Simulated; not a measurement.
**LaTe2 (UAs2 type): response to moved atoms and strain**

Aim: move atoms of LaTe2 (UAs2 type) or strain its cell, and read the forces, the stress and the rise in energy.

Program: an electronic-structure code. Level of theory: DFT PBE, scalar-relativistic, plane waves, PAW. These are calculated values, not measurements.

### Step 1. The system as given

The structure is tetragonal, space group P4/nmm (No. 129). Conventional cell: a = 4.576 Å, b = 4.576 Å, c = 9.254 Å, α = 90.00°, β = 90.00°, γ = 90.00°. Around La (site symmetry 4mm) lie 9 Te at 3.34 to 3.41 Å. Te (site symmetry 4mm) has 5 La at 3.34 to 3.35 Å as nearest neighbours. Te (site symmetry -4m2) is surrounded by 4 Te at 3.24 Å and 4 La at 3.41 Å.

Structure file:

```
La Te
1.0
     4.57588    0.00000    0.00000
     0.00000    4.57588    0.00000
     0.00000    0.00000    9.25446
La Te
2 4
Direct
  0.50000 0.00000 0.27351
  0.00000 0.50000 0.72649
  0.50000 0.00000 0.63412
  0.00000 0.50000 0.36588
  0.00000 0.00000 0.00000
  0.50000 0.50000 0.00000
```

An earlier run at PBE left this cell at 32.296 Å³/atom and -0.02 GPa (6×6×4 mesh).

The changes: atom 2 (La) moved 0.12 Å along x; atom 5 (Te) moved 0.05 Å along z; strain e1 = +0.02, atoms carried along; all atoms moved at random (σ = 0.06 Å), cell strained at random (1 %); all atoms moved at random (σ = 0.03 Å), cell strained at random (1 %).

### Step 2. Atom 2 (La) moved 0.12 Å along x

Contents of input.yaml:

```yaml
crystal:
  lattice:
    - [4.5758788848, 0.0, 0.0]
    - [0.0, 4.5758788848, 0.0]
    - [0.0, 0.0, 9.2544643921]
  atoms:
    - { symbol: La, position: [0.5, 0.0, 0.2735074517] }
    - { symbol: La, position: [0.0262244703, 0.5, 0.7264925483] }
    - { symbol: Te, position: [0.5, 0.0, 0.6341231938] }
    - { symbol: Te, position: [0.0, 0.5, 0.3658768062] }
    - { symbol: Te, position: [0.0, 0.0, 0.0] }
    - { symbol: Te, position: [0.5, 0.5, 0.0] }
basis:
  ecutwfc: 420
  ecutrho_ratio: 4
kpoints:
  mp_grid: { grid: [6, 6, 4] }
hamiltonian:
  xc: pbe
scf:
  occupations: { method: gaussian, width: 0.05 }
output:
  forces: true
  stress: true
  eigenvalues: true
  write_density: true
  write_potential: true
  elf: true
  volumetric_format: npy
```

On the command line:

```sh
> dft run input.yaml --threads 4 --pin off --max-ram 8192MiB --backend cpu --events-out ev --progress --plain --runs-dir out
```

Standard output (excerpt; [...] marks lines left out):

```text
Warning: RAYON_NUM_THREADS=4 ignored (pool sized by the plan → 4); use --threads N
[...]
Pseudopotentials: kind: paw
Pseudopotential: La, paw, valence charge 11, recommended cutoff 420 eV (normal), La.paw
Pseudopotential: Te, paw, valence charge 16, recommended cutoff 420 eV (normal), Te.paw
Functional definition: PBE
[...]
Crystal: 6 atoms, lattice volume = 193.776 Å³
Basis set: ecut = 420 eV, 3799 PW (Γ), exchange–correlation on 64×64×128 points (8 copies of the dense FFT grid, shifted against one another)
Bands: 52, of which v1, the nominal top of the filled ones, is band 43 counted from 1 (42 counted from 0)
Symmetry: 2 space group operations
Space group: Pm (ITA 6), of the structure as read, at distance tolerance 5.8e-5 Å
k-points: 56 of 144 (time reversal used)
[...]
SCF iter   1: F=—  HF=-40428.391254 eV  |F-HF|=—  |Δ(HF+E_count)|=         —  Δρ=3.71e-3  dr2=2.66e-2  ethr=1.77e-3  ⟨swp⟩=8.1  Hψ=11551  notcnv=0  defer=1
[...]
SCF iter   7: F=-40428.392510 eV  HF=-40428.392510 eV  |F-HF|=4.39e-8  |Δ(HF+E_count)|=   1.20e-7  Δρ=3.75e-6  dr2=7.77e-8  ethr=1.16e-10  ⟨swp⟩=18.9  Hψ=23949  notcnv=0
[...]
SCF converged after 7 iterations
Free energy (F): -40428.392510 eV
[...]
E sigma→0 (E₀):  -40428.391771 eV
Entropy (-TS):   -0.001478 eV (-0.246 meV/atom)
Fermi energy:    10.780255 eV
[...]
--- Forces (eV/Å), atoms counted from 1 ---
  atom   1  La    -0.01095201     0.00000000    -0.01154129
  atom   2  La    -0.42144438     0.00000000    -0.00643890
  atom   3  Te     0.27580736     0.00000000    -0.01759002
  atom   4  Te     0.01522152     0.00000000     0.00555986
  atom   5  Te     0.01032783     0.00000000    -0.00158714
  atom   6  Te     0.13104169     0.00000000     0.03143969
[...]
--- Stress (GPa, compression-positive) ---
        0.099457       0.000000       0.064413
        0.000000       0.084053       0.000000
        0.064413       0.000000       0.061352
  P = ⅓ Tr σ = 0.0816 GPa (0.816 kbar)
--- Band table (eV; the first three rows and the last of 56) ---
[...]
```

It took 7.2 s on 4 threads of Intel Xeon 6975P-C (Granite Rapids), shared host; peak memory 0.83 GiB.

This gives: volume 32.296 Å³/atom, pressure 0.08 GPa, no gap.

Forces on the atoms, as numbers:

| atom | x (eV/Å) | y (eV/Å) | z (eV/Å) |
| --- | --- | --- | --- |
| La1 | -0.011 | 0.000 | -0.012 |
| La2 | -0.421 | 0.000 | -0.006 |
| Te3 | 0.276 | 0.000 | -0.018 |
| Te4 | 0.015 | 0.000 | 0.006 |
| Te5 | 0.010 | 0.000 | -0.002 |
| Te6 | 0.131 | 0.000 | 0.031 |

Density in a lattice plane of the grid's cell (edges 4.58 and 9.25 Å, at 0.000 of the third edge), which holds La and Te.

Ten even steps from ' ' (0.02 e/Å³) to '@' (17.55 e/Å³):
```
==::                  ::
                        
                        
                        
                        
          ..::..        
          ++%%++        
          --**--        
                        
                        
                        
                        
                        
                        
                        
                        
                        
                        
==::                  ::
@@++                  ++
```
Columns run along the first of these edges and rows up along the second, over one cell in 12 and 20 even steps from the bottom left corner. Atoms in the plane (fractional): La at (0.50, 0.27), Te at (0.50, 0.63), Te at (0.00, 0.00).

ELF in the same plane.

Values, 12 rows by 6 columns:
```
0.45 0.56 0.20 0.03 0.20 0.57
0.65 0.32 0.11 0.18 0.10 0.31
0.09 0.31 0.67 0.57 0.66 0.31
0.10 0.67 0.45 0.03 0.45 0.68
0.06 0.56 0.49 0.11 0.49 0.57
0.03 0.16 0.69 0.74 0.68 0.15
0.06 0.04 0.11 0.35 0.11 0.04
0.10 0.06 0.79 0.68 0.79 0.06
0.09 0.07 0.83 0.08 0.83 0.07
0.65 0.32 0.42 0.74 0.42 0.32
0.45 0.62 0.30 0.05 0.30 0.62
0.38 0.40 0.39 0.06 0.39 0.40
```
Columns run along the first of these edges and rows up along the second, over one cell in 6 and 12 even steps from the bottom left corner. Atoms in the plane (fractional): La at (0.50, 0.27), Te at (0.50, 0.63), Te at (0.00, 0.00).

Both are smooth fields of the valence electrons: close to the nuclei they are not physical.

Outside the cores ELF peaks at 0.78 beside Te, off the lines to its neighbours, 1.3 Å from Te.

### Step 3. Atom 5 (Te) moved 0.05 Å along z

Contents of input.yaml:

```yaml
crystal:
  lattice:
    - [4.5758788848, 0.0, 0.0]
    - [0.0, 4.5758788848, 0.0]
    - [0.0, 0.0, 9.2544643921]
  atoms:
    - { symbol: La, position: [0.5, 0.0, 0.2735074517] }
    - { symbol: La, position: [0.0, 0.5, 0.7264925483] }
    - { symbol: Te, position: [0.5, 0.0, 0.6341231938] }
    - { symbol: Te, position: [0.0, 0.5, 0.3658768062] }
    - { symbol: Te, position: [0.0, 0.0, 0.0054027978] }
    - { symbol: Te, position: [0.5, 0.5, 0.0] }
basis:
  ecutwfc: 420
  ecutrho_ratio: 4
kpoints:
  mp_grid: { grid: [6, 6, 4] }
hamiltonian:
  xc: pbe
scf:
  occupations: { method: gaussian, width: 0.05 }
output:
  forces: true
  stress: true
  eigenvalues: true
```

On the command line:

```sh
> dft run input.yaml --threads 4 --pin off --max-ram 8192MiB --backend cpu --events-out ev --progress --plain --runs-dir out
```

Standard output (excerpt; [...] marks lines left out):

```text
Warning: RAYON_NUM_THREADS=4 ignored (pool sized by the plan → 4); use --threads N
[...]
[... 4 set-up lines as earlier in the session ...]
[...]
Crystal: 6 atoms, lattice volume = 193.776 Å³
Basis set: ecut = 420 eV, 3799 PW (Γ), exchange–correlation on 64×64×128 points (8 copies of the dense FFT grid, shifted against one another)
Bands: 52, of which v1, the nominal top of the filled ones, is band 43 counted from 1 (42 counted from 0)
Symmetry: 4 space group operations
Space group: Pmm2 (ITA 25), of the structure as read, at distance tolerance 5.8e-5 Å
k-points: 48 of 144 (time reversal used)
[...]
SCF iter   1: F=—  HF=-40428.410205 eV  |F-HF|=—  |Δ(HF+E_count)|=         —  Δρ=3.72e-3  dr2=2.69e-2  ethr=1.77e-3  ⟨swp⟩=8.2  Hψ=9871  notcnv=0  defer=2
[...]
SCF iter   8: F=-40428.411643 eV  HF=-40428.411643 eV  |F-HF|=1.20e-9  |Δ(HF+E_count)|=   3.08e-9  Δρ=1.83e-6  dr2=1.09e-8  ethr=1.16e-10  ⟨swp⟩=7.8  Hψ=9865  notcnv=0
[...]
SCF converged after 8 iterations
Free energy (F): -40428.411643 eV
[...]
E sigma→0 (E₀):  -40428.410523 eV
Entropy (-TS):   -0.002239 eV (-0.373 meV/atom)
Fermi energy:    10.769225 eV
[...]
--- Forces (eV/Å), atoms counted from 1 ---
  atom   1  La     0.00000000     0.00000000     0.05619366
  atom   2  La     0.00000000     0.00000000     0.05227935
  atom   3  Te     0.00000000     0.00000000     0.02931411
  atom   4  Te     0.00000000     0.00000000     0.03998188
  atom   5  Te     0.00000000     0.00000000    -0.23932011
  atom   6  Te     0.00000000     0.00000000     0.06150314
[...]
--- Stress (GPa, compression-positive) ---
        0.052194       0.000000       0.000000
        0.000000      -0.089282       0.000000
        0.000000       0.000000       0.014206
  P = ⅓ Tr σ = -0.0076 GPa (-0.076 kbar)
--- Band table (eV; the first three rows and the last of 48) ---
[...]
```

It took 5.8 s on 4 threads of Intel Xeon 6975P-C (Granite Rapids), shared host; peak memory 0.76 GiB.

In short: volume 32.296 Å³/atom, pressure -0.01 GPa, a metal on this mesh.

Forces on the atoms, as numbers:

| atom | x (eV/Å) | y (eV/Å) | z (eV/Å) |
| --- | --- | --- | --- |
| La1 | 0.000 | 0.000 | 0.056 |
| La2 | 0.000 | 0.000 | 0.052 |
| Te3 | 0.000 | 0.000 | 0.029 |
| Te4 | 0.000 | 0.000 | 0.040 |
| Te5 | 0.000 | 0.000 | -0.239 |
| Te6 | 0.000 | 0.000 | 0.062 |

### Step 4. Strain e1 = +0.02, atoms carried along

input.yaml, as its differences from that of step 3:

```diff
@@ -2,3 +2,3 @@
   lattice:
-    - [4.5758788848, 0.0, 0.0]
+    - [4.6673964625, 0.0, 0.0]
     - [0.0, 4.5758788848, 0.0]
@@ -10,3 +10,3 @@
     - { symbol: Te, position: [0.0, 0.5, 0.3658768062] }
-    - { symbol: Te, position: [0.0, 0.0, 0.0054027978] }
+    - { symbol: Te, position: [0.0, 0.0, 0.0] }
     - { symbol: Te, position: [0.5, 0.5, 0.0] }
```

On the command line:

```sh
> dft run input.yaml --threads 4 --pin off --max-ram 8192MiB --backend cpu --events-out ev --progress --plain --runs-dir out
```

Standard output (excerpt; [...] marks lines left out):

```text
Warning: RAYON_NUM_THREADS=4 ignored (pool sized by the plan → 4); use --threads N
[...]
[... 4 set-up lines as earlier in the session ...]
[...]
Crystal: 6 atoms, lattice volume = 197.652 Å³
Basis set: ecut = 420 eV, 3863 PW (Γ), exchange–correlation on 64×64×128 points (8 copies of the dense FFT grid, shifted against one another)
Bands: 52, of which v1, the nominal top of the filled ones, is band 43 counted from 1 (42 counted from 0)
Symmetry: 8 space group operations
Space group: Pmmn (ITA 59), of the structure as read, at distance tolerance 5.8e-5 Å
k-points: 48 of 144
[...]
SCF iter   1: F=—  HF=-40428.395698 eV  |F-HF|=—  |Δ(HF+E_count)|=         —  Δρ=3.74e-3  dr2=2.84e-2  ethr=1.77e-3  ⟨swp⟩=7.9  Hψ=9691  notcnv=0  defer=2
[...]
SCF iter   7: F=-40428.396995 eV  HF=-40428.396995 eV  |F-HF|=8.90e-9  |Δ(HF+E_count)|=   7.07e-8  Δρ=2.30e-6  dr2=1.20e-8  ethr=1.16e-10  ⟨swp⟩=12.3  Hψ=12099  notcnv=0
[...]
SCF converged after 7 iterations
Free energy (F): -40428.396995 eV
[...]
E sigma→0 (E₀):  -40428.396544 eV
Entropy (-TS):   -0.000901 eV (-0.150 meV/atom)
Fermi energy:    10.416782 eV
[...]
--- Forces (eV/Å), atoms counted from 1 ---
  atom   1  La     0.00000000    -0.00000000     0.01608480
  atom   2  La     0.00000000     0.00000000    -0.01608480
  atom   3  Te     0.00000000     0.00000000     0.00977977
  atom   4  Te     0.00000000    -0.00000000    -0.00977977
  atom   5  Te     0.00000000     0.00000000     0.03232812
  atom   6  Te     0.00000000    -0.00000000    -0.03232812
[...]
--- Stress (GPa, compression-positive) ---
       -1.653923      -0.000000       0.000000
       -0.000000      -0.921513      -0.000000
        0.000000      -0.000000      -0.523754
  P = ⅓ Tr σ = -1.0331 GPa (-10.331 kbar)
--- Band table (eV; the first three rows and the last of 48) ---
[...]
```

It took 4 s on 4 threads of Intel Xeon 6975P-C (Granite Rapids), shared host; peak memory 0.84 GiB.

Result: volume 32.942 Å³/atom, pressure -1.03 GPa, no gap.

Forces on the atoms, as numbers:

| atom | x (eV/Å) | y (eV/Å) | z (eV/Å) |
| --- | --- | --- | --- |
| La1 | 0.000 | 0.000 | 0.016 |
| La2 | 0.000 | 0.000 | -0.016 |
| Te3 | 0.000 | 0.000 | 0.010 |
| Te4 | 0.000 | 0.000 | -0.010 |
| Te5 | 0.000 | 0.000 | 0.032 |
| Te6 | 0.000 | 0.000 | -0.032 |

### Step 5. All atoms moved at random (σ = 0.06 Å), cell strained at random (1 %)

Contents of input.yaml:

```yaml
crystal:
  lattice:
    - [4.5689844341, 0.0280118679, 0.0090756653]
    - [0.0280118679, 4.5948830798, -0.0254296276]
    - [0.0183550359, -0.051430029, 9.3336167131]
  atoms:
    - { symbol: La, position: [0.4852163243, -0.0018806297, 0.2746254275] }
    - { symbol: La, position: [0.0104667584, 0.5071922564, 0.7235316108] }
    - { symbol: Te, position: [0.4934593814, 0.0040921247, 0.6332257908] }
    - { symbol: Te, position: [0.0064210118, 0.5088189119, 0.3676727203] }
    - { symbol: Te, position: [0.0047297486, -0.0067781488, -0.0034016108] }
    - { symbol: Te, position: [0.4997067755, 0.4885554855, 0.0043460614] }
basis:
  ecutwfc: 420
  ecutrho_ratio: 4
kpoints:
  mp_grid: { grid: [6, 6, 4] }
hamiltonian:
  xc: pbe
scf:
  occupations: { method: gaussian, width: 0.05 }
output:
  forces: true
  stress: true
  eigenvalues: true
```

On the command line:

```sh
> dft run input.yaml --threads 4 --pin off --max-ram 8192MiB --backend cpu --events-out ev --progress --plain --runs-dir out
```

Standard output (excerpt; [...] marks lines left out):

```text
Warning: RAYON_NUM_THREADS=4 ignored (pool sized by the plan → 4); use --threads N
[...]
[... 4 set-up lines as earlier in the session ...]
[...]
Crystal: 6 atoms, lattice volume = 195.935 Å³
Basis set: ecut = 420 eV, 3823 PW (Γ), exchange–correlation on 64×64×128 points (8 copies of the dense FFT grid, shifted against one another)
Bands: 52, of which v1, the nominal top of the filled ones, is band 43 counted from 1 (42 counted from 0)
Symmetry: 1 space group operations
Space group: P1 (ITA 1), of the structure as read, at distance tolerance 5.8e-5 Å
k-points: 76 of 144 (time reversal used)
[...]
SCF iter   1: F=—  HF=-40428.363626 eV  |F-HF|=—  |Δ(HF+E_count)|=         —  Δρ=3.71e-3  dr2=2.85e-2  ethr=1.77e-3  ⟨swp⟩=7.9  Hψ=15625  notcnv=0  defer=2
[...]
SCF iter   8: F=-40428.364356 eV  HF=-40428.364356 eV  |F-HF|=5.29e-8  |Δ(HF+E_count)|=   5.36e-9  Δρ=2.96e-6  dr2=7.30e-8  ethr=1.16e-10  ⟨swp⟩=13.8  Hψ=19979  notcnv=0
[...]
SCF converged after 8 iterations
Free energy (F): -40428.364356 eV
[...]
E sigma→0 (E₀):  -40428.362449 eV
Entropy (-TS):   -0.003814 eV (-0.636 meV/atom)
Fermi energy:    10.663630 eV
[...]
--- Forces (eV/Å), atoms counted from 1 ---
  atom   1  La     0.28908186     0.05058885    -0.07300914
  atom   2  La    -0.21185033    -0.09102836     0.16793062
  atom   3  Te     0.22989515    -0.00339200    -0.00661122
  atom   4  Te    -0.26052353    -0.11208018    -0.04725181
  atom   5  Te    -0.18482422     0.00725684     0.16017839
  atom   6  Te     0.13821907     0.14865651    -0.20123982
[...]
--- Stress (GPa, compression-positive) ---
       -0.287692      -0.338354      -0.121648
       -0.338354      -0.334994       0.276899
       -0.121648       0.276899      -0.719857
  P = ⅓ Tr σ = -0.4475 GPa (-4.475 kbar)
--- Band table (eV; the first three rows and the last of 76) ---
[...]
```

It took 8.4 s on 4 threads of Intel Xeon 6975P-C (Granite Rapids), shared host; peak memory 0.9 GiB.

Result: volume 32.656 Å³/atom, pressure -0.45 GPa, metallic.

Forces on the atoms, as numbers:

| atom | x (eV/Å) | y (eV/Å) | z (eV/Å) |
| --- | --- | --- | --- |
| La1 | 0.289 | 0.051 | -0.073 |
| La2 | -0.212 | -0.091 | 0.168 |
| Te3 | 0.230 | -0.003 | -0.007 |
| Te4 | -0.261 | -0.112 | -0.047 |
| Te5 | -0.185 | 0.007 | 0.160 |
| Te6 | 0.138 | 0.149 | -0.201 |

### Step 6. All atoms moved at random (σ = 0.03 Å), cell strained at random (1 %)

Contents of input.yaml:

```yaml
crystal:
  lattice:
    - [4.5249106314, 0.0338794824, 0.0149464627]
    - [0.0338794824, 4.6269429407, 0.051561027]
    - [0.030228402, 0.1042793527, 9.0911559009]
  atoms:
    - { symbol: La, position: [0.4906633026, 0.0037987879, 0.277688571] }
    - { symbol: La, position: [-0.0026280145, 0.5070090526, 0.7278529753] }
    - { symbol: Te, position: [0.4964830281, -0.0008534521, 0.6318723498] }
    - { symbol: Te, position: [0.0096917011, 0.5048138933, 0.3613415995] }
    - { symbol: Te, position: [0.0044596296, -0.0083991616, 0.0005141976] }
    - { symbol: Te, position: [0.5013303532, 0.4936308799, 0.0007303068] }
basis:
  ecutwfc: 420
  ecutrho_ratio: 4
kpoints:
  mp_grid: { grid: [6, 6, 4] }
hamiltonian:
  xc: pbe
scf:
  occupations: { method: gaussian, width: 0.05 }
output:
  forces: true
  stress: true
  eigenvalues: true
```

On the command line:

```sh
> dft run input.yaml --threads 4 --pin off --max-ram 8192MiB --backend cpu --events-out ev --progress --plain --runs-dir out
```

Standard output (excerpt; [...] marks lines left out):

```text
Warning: RAYON_NUM_THREADS=4 ignored (pool sized by the plan → 4); use --threads N
[...]
[... 4 set-up lines as earlier in the session ...]
[...]
Crystal: 6 atoms, lattice volume = 190.300 Å³
Basis set: ecut = 420 eV, 3727 PW (Γ), exchange–correlation on 64×64×128 points (8 copies of the dense FFT grid, shifted against one another)
Bands: 52, of which v1, the nominal top of the filled ones, is band 43 counted from 1 (42 counted from 0)
[... 2 set-up lines as earlier in the session ...]
k-points: 76 of 144 (time reversal used)
[...]
SCF iter   1: F=—  HF=-40428.343642 eV  |F-HF|=—  |Δ(HF+E_count)|=         —  Δρ=3.71e-3  dr2=2.35e-2  ethr=1.77e-3  ⟨swp⟩=8.1  Hψ=15766  notcnv=0  defer=3
[...]
SCF iter   9: F=-40428.345760 eV  HF=-40428.345760 eV  |F-HF|=1.42e-8  |Δ(HF+E_count)|=   2.88e-8  Δρ=2.19e-6  dr2=1.91e-8  ethr=1.16e-10  ⟨swp⟩=5.3  Hψ=13695  notcnv=0
[...]
SCF converged after 9 iterations
Free energy (F): -40428.345760 eV
[...]
E sigma→0 (E₀):  -40428.344358 eV
Entropy (-TS):   -0.002803 eV (-0.467 meV/atom)
Fermi energy:    10.980929 eV
[...]
--- Forces (eV/Å), atoms counted from 1 ---
  atom   1  La     0.27786994    -0.07796465    -0.23873298
  atom   2  La     0.05158706    -0.15135840    -0.15079841
  atom   3  Te     0.05098812     0.12217297     0.23574979
  atom   4  Te    -0.27770841    -0.05788098     0.19369218
  atom   5  Te    -0.13927416     0.12574061    -0.04794580
  atom   6  Te     0.03654064     0.03929024     0.00803438
[...]
--- Stress (GPa, compression-positive) ---
        1.034988      -0.560784      -0.211822
       -0.560784       0.241617      -0.610330
       -0.211822      -0.610330       1.925021
  P = ⅓ Tr σ = 1.0672 GPa (10.672 kbar)
--- Band table (eV; the first three rows and the last of 76) ---
[...]
```

Wall time 9.5 s (4 threads of Intel Xeon 6975P-C (Granite Rapids), shared host); peak memory 0.89 GiB.

Read off: volume 31.717 Å³/atom, pressure 1.07 GPa, a metal on this mesh.

Forces on the atoms, as numbers:

| atom | x (eV/Å) | y (eV/Å) | z (eV/Å) |
| --- | --- | --- | --- |
| La1 | 0.278 | -0.078 | -0.239 |
| La2 | 0.052 | -0.151 | -0.151 |
| Te3 | 0.051 | 0.122 | 0.236 |
| Te4 | -0.278 | -0.058 | 0.194 |
| Te5 | -0.139 | 0.126 | -0.048 |
| Te6 | 0.037 | 0.039 | 0.008 |

### Step 7. The distortions side by side

| change | change of free energy (meV/atom) | largest force (eV/Å) | largest change of stress (GPa) |
| --- | --- | --- | --- |
| atom 2 (La) moved 0.12 Å along x | 4.20 | 0.421 | 0.13 |
| atom 5 (Te) moved 0.05 Å along z | 1.01 | 0.239 | 0.08 |
| strain e1 = +0.02, atoms carried along | 3.45 | 0.032 | 1.63 |
| all atoms moved at random (σ = 0.06 Å), cell strained at random (1 %) | 8.89 | 0.302 | 0.72 |
| all atoms moved at random (σ = 0.03 Å), cell strained at random (1 %) | 11.99 | 0.375 | 1.93 |

Moving atom 2 by 0.12 Å meets a restoring force of 0.421 eV/Å along the move, a force constant of about 3.5 eV/Å². Moving atom 5 by 0.05 Å meets a restoring force of 0.239 eV/Å along the move, a force constant of about 4.8 eV/Å². The strain e1 = +0.02 changes that stress component by -1.63 GPa (compression positive), a ratio of 81 GPa; that is a secant over a finite strain with the atoms carried along, not the elastic constant. No change lowers the energy by more than 0.5 meV/atom; other distortions weren't tried. Spin–orbit coupling is left out, though the cell holds La; it can open a gap where p bands cross.
